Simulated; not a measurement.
**RuF3 (ReO3 type): a single-point run**

Wanted: a converged single-point run for RuF3 (ReO3 type), and a check of what comes out. The structure is shown as the input types it.

Method: Kohn-Sham DFT, with the functional, basis and potentials that each input names (as first typed).

1 further run of the same task is left out (it didn't finish). Runs told in other sessions of the task aren't counted.

### Step 1. The system as given

The structure is cubic, space group Pm-3m (No. 221). The conventional cell has a = 4.028 Å, b = 4.028 Å, c = 4.028 Å, α = 90.00°, β = 90.00°, γ = 90.00°. Ru (site symmetry m-3m) has 6 F at 2.01 Å in its first shell of neighbours. Around F (site symmetry 4/mmm) lie 2 Ru at 2.01 Å.

Structure file:

```xyz
4
Lattice="4.0278 0.0000 0.0000 0.0000 4.0278 0.0000 0.0000 0.0000 4.0278" Properties=species:S:1:pos:R:3 pbc="T T T"
Ru    0.0000    0.0000    0.0000
F     2.0139    0.0000    0.0000
F     0.0000    0.0000    2.0139
F     0.0000    2.0139    0.0000
```

### Step 2. Running it

Input file input.yaml:

```yaml
crystal:
  lattice:
    - [4.0277621223, 0.0, 0.0]
    - [0.0, 4.0277621223, 0.0]
    - [0.0, 0.0, 4.0277621223]
  atoms:
    - { symbol: Ru, position: [0.0, 0.0, 0.0], spin: 1.0 }
    - { symbol: F, position: [0.5, 0.0, 0.0] }
    - { symbol: F, position: [0.0, 0.0, 0.5] }
    - { symbol: F, position: [0.0, 0.5, 0.0] }
basis:
  ecutwfc: 420
  ecutrho_ratio: 4
kpoints:
  mp_grid: { grid: [8, 8, 8] }
hamiltonian:
  xc: pbe
  hubbard: { sites: [{ species: Ru, l: d, u_eff: 20.0 }] }
scf:
  occupations: { method: gaussian, width: 0.05 }
  max_iter: 75
output:
  forces: true
  stress: true
magnetization:
  spin_polarized: true
```

Launch:

```bash
$ dft run input.yaml --threads 2 --pin off --max-ram 2662MiB --backend cpu --events-out ev --progress --plain --runs-dir out
```

**Question.** How will this run end, and is anything wrong with its input?

The program finished normally. It gives a pressure of 30 GPa, which is large; a structure far from rest gives such values too, whatever the setting.

Look at the input: hamiltonian.hubbard.sites is [{species: Ru, l: d, u_eff: 20.0}]. The U is far outside the few eV that correlated shells need; it reshapes the shell's occupations.

To check: delete hamiltonian.hubbard.sites.

Run times: of two timed runs behind this (inputs of 4 atoms), the shorter needed 5.1 s of wall time and the longer 10 s, on 2 threads of Arm Neoverse V2. Among them: PBE single point, 10 s. The hosts were shared, so the times are rough. The program was a development build.
